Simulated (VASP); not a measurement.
# C: convergence, charges projected on sites

C, Fd-3m (no. 227), 2 atoms in the cell. R2SCAN, site projections; PAW potentials C (PBE set). VASP 6.6.1.

Wanted: projected electrons within 0.01 e.

Projected electrons: the deviation is the largest of any single atom's charge.

POSCAR:
```
C
1.0
    0.0000000000      1.7833700000      1.7833700000
    1.7833700000      0.0000000000      1.7833700000
    1.7833700000      1.7833700000      0.0000000000
C
2
Direct
    0.7500000000      0.7500000000      0.7500000000
    0.5000000000      0.5000000000      0.5000000000
```

The series start from Cutoff ENCUT (eV): 500; k mesh: 10 × 10 × 10; PREC: Accurate. Each series keeps the choices made before it, and each single choice may use up half of a tolerance. Times cover all steps of a run.

## Cutoff ENCUT (eV)

| Cutoff ENCUT (eV) | Projected electrons, largest deviation (e) | Time (s) |
|---|---|---|
| 300 | 0.008 | 5.0 |
| 400 | 0.007 | 5.1 |
| 500 | 0.001 | 8.7 |
| 700 (reference) | 0.000 | 11 |

Chosen: 500, the loosest value from which every tighter one stays within half of the tolerance.

## k mesh

| k mesh | Projected electrons, largest deviation (e) | Time (s) |
|---|---|---|
| 5 × 5 × 5 | 0.001 | 4.6 |
| 7 × 7 × 7 | 0.000 | 5.7 |
| 10 × 10 × 10 | 0.000 | 8.7 |
| 13 × 13 × 13 (reference) | 0.000 | 13 |

Chosen: 5 × 5 × 5.

## PREC

| PREC | Projected electrons, largest deviation (e) | Time (s) |
|---|---|---|
| Accurate | 0.000 | 4.6 |
| Normal | 0.000 | 3.4 |
| Single | 0.001 | 3.9 |

Chosen: Accurate; no other choice that stays within half of the tolerance saves 30 % of the time.

## All choices together

| Input | Projected electrons, largest deviation (e) | Time (s) |
|---|---|---|
| program defaults, k points 0.5 per Å apart (naive) | 0.007 | 2.2 |
| chosen settings | 0.002 | 4.6 |
| reference settings throughout | 0.000 | 16 |

The tolerance is met.

## The input

INCAR.step1:
```
SYSTEM = C
  PREC = Accurate
  ENCUT = 500
  EDIFF = 1E-6
  ISMEAR = 0
  SIGMA = 0.02
  LASPH = .TRUE.
  LREAL = .FALSE.
  ALGO = Normal
  NELM = 120
  LWAVE = .TRUE.
  LCHARG = .FALSE.
  NBANDS = 11
  KPAR = 2
  METAGGA = R2SCAN
  LMIXTAU = .TRUE.
```

INCAR.step2, as INCAR.step1 but for:
```
- ALGO = Normal
- NELM = 120
- LWAVE = .TRUE.
+ ALGO = None
+ NELM = 1
+ ISTART = 1
+ LWAVE = .FALSE.
+ LORBIT = 11
```

INCAR.step3, as INCAR.step2 but for:
```
- LORBIT = 11
+ LORBIT = 1
+ RWIGS = 0.760
```

KPOINTS:
```
Automatic mesh
0
Gamma
  5 5 5
  0 0 0
```

Commands (each step's output is kept before the next begins):
```
cat potpaw_PBE.64/C/POTCAR > POTCAR
cp INCAR.step1 INCAR
mpirun -np 2 vasp_std > vasp.out
cp INCAR.step2 INCAR
mpirun -np 2 vasp_std > vasp.out
cp INCAR.step3 INCAR
mpirun -np 2 vasp_std > vasp.out
```

The naive input happens to agree within the tolerance here, in 2.2 s.

Limits: no moments are computed without spin; projected charges hang on the spheres or projectors and don't add up to the electrons in the cell.

The chosen input took VASP 6.6.1 4.6 s on 2 cores (Intel Xeon 6975P-C (Granite Rapids)), a shared host.
